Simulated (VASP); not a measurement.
Wanted: the native input for a VASP 6.6.1 run.

| Property | Result |
| --- | --- |
| Task | relaxation of the atoms |
| Functional | LDA |
| Potentials or basis | VASP PAW LDA potentials, release 64 (O) |
| Cutoff | 600 eV |
| k mesh | 1 × 1 × 1 |
| Occupations | gaussian, width 0.01 eV |
| Spin | collinear spin, ferromagnetic start |
| Starting moments | [1, 1] μB |
| Further INCAR settings | ALGO = Normal; EDIFF = 1e-07; ISYM = 0; AMIX = 0.2; BMIX = 0.0001; IBRION = 2; EDIFFG = -0.005; NSW = 30 |

The structure of O2 lies in POSCAR:

```
O
1.0
   12.0000000000      0.0000000000      0.0000000000
    0.0000000000     12.4000000000      0.0000000000
    0.0000000000      0.0000000000     13.0000000000
O
2
Direct
    0.5000000000      0.5000000000      0.4535384615
    0.5000000000      0.5000000000      0.5464615385
```

These files were run (other wordings do the same):

INCAR

```
PREC = Accurate
ENCUT = 600
EDIFF = 1E-7
ISMEAR = 0
SIGMA = 0.01
LREAL = F
LASPH = T
NELM = 150
ALGO = Normal
ISIF = 2
LWAVE = F
LCHARG = F
ISPIN = 2
MAGMOM = 1 1
LORBIT = 11
IBRION = 2
NSW = 30
EDIFFG = -0.005
AMIX = 0.2
BMIX = 1E-4
AMIX_MAG = 0.8
BMIX_MAG = 1E-4
ISYM = 0
```

KPOINTS

```
Automatic mesh
0
Gamma
  1 1 1
```

Potentials or basis: VASP PAW LDA potentials, release 64 (O).

Run with:

```bash
$ cat potpaw_LDA.64/O/POTCAR > POTCAR
$ mpirun -np 1 vasp_std > vasp.out
```

Results of the run:

```json
{
 "Energy gained by relaxing": "3.2 meV/atom",
 "Ionic steps": "4",
 "Gap between the frontier levels": "1.97 eV",
 "Net moment": "2.00 μB per cell",
 "Site moments": "O +0.81 μB",
 "Valence electrons inside the program's atomic spheres": "O 4.89"
}
```

Caveat: the standard files for N, O and F lose accuracy on very short bonds.

It took 3.6 min on 1 thread of AMD EPYC 9R14 (Zen 4), on a shared host, peak memory 1.4 GiB.
